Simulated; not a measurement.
# Calculated with an electronic-structure code: GeRh, settings compared

The command:

```bash
dft run input.yaml --threads 1 --pin off --max-ram 2560MiB --backend cpu --events-out ev --progress --plain --runs-dir out
```

The input file (plane waves):

```yaml
crystal:
  lattice:
    - [4.778035, 0.0, 0.0]
    - [0.0, 4.778035, 0.0]
    - [0.0, 0.0, 4.778035]
  atoms:
    - { symbol: Ge, position: [0.841, 0.841, 0.841] }
    - { symbol: Ge, position: [0.659, 0.159, 0.341] }
    - { symbol: Ge, position: [0.341, 0.659, 0.159] }
    - { symbol: Ge, position: [0.159, 0.341, 0.659] }
    - { symbol: Rh, position: [0.142, 0.142, 0.142] }
    - { symbol: Rh, position: [0.358, 0.858, 0.642] }
    - { symbol: Rh, position: [0.642, 0.358, 0.858] }
    - { symbol: Rh, position: [0.858, 0.642, 0.358] }
  symmetry: { tolerance: 0.0003 }
kpoints:
  mp_grid: { grid: [4, 4, 4], shift: [0, 0, 0] }
magnetization:
  spin_polarized: false
scf:
  occupations: { method: gaussian, width: 0.0855 }
hamiltonian:
  pseudopotentials: { kind: paw }
  xc: pbe
basis:
  ecutwfc: 420
output:
  forces: true
  stress: true
  eigenvalues: true
  write_density: true
  write_potential: true
  elf: true
  volumetric_format: npy
```

Origin of the cell: a known structure type with other elements, at an estimated volume, so it need not be a known compound.

Output of this run (shortened):

```
Pseudopotentials: kind: paw
Pseudopotential: Ge, paw, valence charge 14, recommended cutoff 420 eV (normal), Ge.paw
Pseudopotential: Rh, paw, valence charge 17, recommended cutoff 420 eV (normal), Rh.paw
Functional definition: PBE
  exchange = pbe_x(kappa = kappa, mu = beta*pi^2/3)
  correlation = pbe_c(beta = beta)
Crystal: 8 atoms, lattice volume = 109.081 Å³
Basis set: ecut = 420 eV, 2103 PW (Γ), exchange–correlation on 64×64×64 points (8 copies of the dense FFT grid, shifted against one another)
Bands: 75, of which v1, the nominal top of the filled ones, is band 62 counted from 1 (61 counted from 0)
Symmetry: 12 space group operations
Space group: P213 (ITA 198), of the structure as read, at distance tolerance 1.4e-3 Å
k-points: 11 of 64 (time reversal used)
[… 4 lines left out …]
Initial density: superposition of atomic densities (neutral atoms: chi_scale 0, normalization atom), corrected by the library's trained network
Functional: x = pbe(κ = 0.804, μ = 0.219515), c = pbe(β = 0.066725)
SCF iter   1: F=—  HF=-42795.100548 eV  Δρ=8.06e-3  dr2=1.56e-2  defer=8
SCF iter   2: F=—  HF=-42795.103594 eV  Δρ=4.16e-3  dr2=3.95e-3  defer=10
SCF iter   3: F=—  HF=-42795.104278 eV  Δρ=5.17e-4  dr2=1.96e-4  defer=10
SCF iter   4: F=—  HF=-42795.104210 eV  Δρ=2.10e-4  dr2=2.26e-5  defer=10
SCF iter   5: F=—  HF=-42795.104640 eV  Δρ=3.83e-5  dr2=9.46e-7  defer=10
SCF iter   6: F=-42795.104640 eV  HF=-42795.104640 eV  Δρ=1.18e-5  dr2=5.46e-8
SCF 1 converged in 6 iterations: F = -42795.104640 eV  dr2 = 5.46e-8
SCF converged after 6 iterations
Free energy (F): -42795.104640 eV
Harris-Foulkes:  -42795.104640 eV  (|F-HF|=6.71e-9)
Internal energy: -42795.098705 eV  (E = F + TS)
E sigma→0 (E₀):  -42795.101673 eV
Entropy (-TS):   -0.005934 eV (-0.742 meV/atom)
Fermi energy:    19.826884 eV
--- Per-component energies (eV) ---
  E_band       = -527.615228
  E_kinetic    = 2769.699158
  E_local      = -13947.280084  (includes V_loc(G=0)·N_el)
  E_nonlocal   = 3104.203651
  E_hartree    = 5642.738506
  E_xc         = -1200.319506
  E_vxc        = -1387.352580  (∫ρ·V_xc dr)
  E_paw        = -22437.721520  (= ΣΔE_a)
  E_vpaw       = -2352.376660  (= ΣTr[D̂ρ^β])
  E_aug_tail   = 0.004931  (compensation charges beyond the density's cutoff)
  E_ewald      = -16726.423840
  E_smearing   = -0.005934  (= −TS)
  Σ components = -42795.104640   (vs F -42795.104640, Δ=0.00e0)
--- Forces (eV/Å), atoms counted from 1 ---
  atom   1  Ge     0.027970     0.027970     0.027970
  atom   2  Ge    -0.027970    -0.027970     0.027970
  atom   3  Ge     0.027970    -0.027970    -0.027970
  atom   4  Ge    -0.027970     0.027970    -0.027970
  atom   5  Rh     0.023189     0.023189     0.023189
  atom   6  Rh    -0.023189    -0.023189     0.023189
  atom   7  Rh     0.023189    -0.023189    -0.023189
  atom   8  Rh    -0.023189     0.023189    -0.023189
  max |Σ_I F_I| component: 1.67e-16 eV/Å
--- Stress (GPa, compression-positive) ---
       14.759301      -0.000000      -0.000000
       -0.000000      14.759301       0.000000
        0.000000       0.000000      14.759301
  P = ⅓ Tr σ = 14.7593 GPa (147.593 kbar)
```

The same input was run again with these changes:

1. `scf.occupations.width` 0.0855 → 0.005; `kpoints.mp_grid.shift` [0, 0, 0] → [0.5, 0.5, 0.5]
2. `kpoints.mp_grid.grid` [4, 4, 4] → [5, 5, 5]
3. `scf.lower_state_search` default → "off"; `scf.mixing.preconditioner` default → resta
4. `kpoints.mp_grid.grid` [4, 4, 4] → [3, 3, 3]

```
 run        end  SCF iterations  P (GPa)  max force component (eV/Å)  gap on mesh (eV)  moment (μB)  ΔE(σ→0) (meV/atom)
base  converged               6    14.76                       0.028              none            –                   0
   1  converged               6    14.62                       0.019              0.14            –               11.94
   2  converged               6    14.74                       0.024              none            –                5.39
   3  converged               7    14.76                       0.028              none            –                0.00
   4  converged               6    14.88                       0.024                 –            –               -9.56
```

Energies are compared only where functional, datasets, charge and starting cell are the same.

Not properties of the system: run 4 (too coarse or loose: `kpoints.mp_grid.grid` = [3, 3, 3]).

Caveats of the base run: no moments, though an odd count or open d shells may carry them; the k mesh is coarse if the cell is a metal.

Time of the base run: 12 s on 1 thread of Arm Neoverse V1, on a shared host, peak memory 0.36 GiB, from the program's own first density.
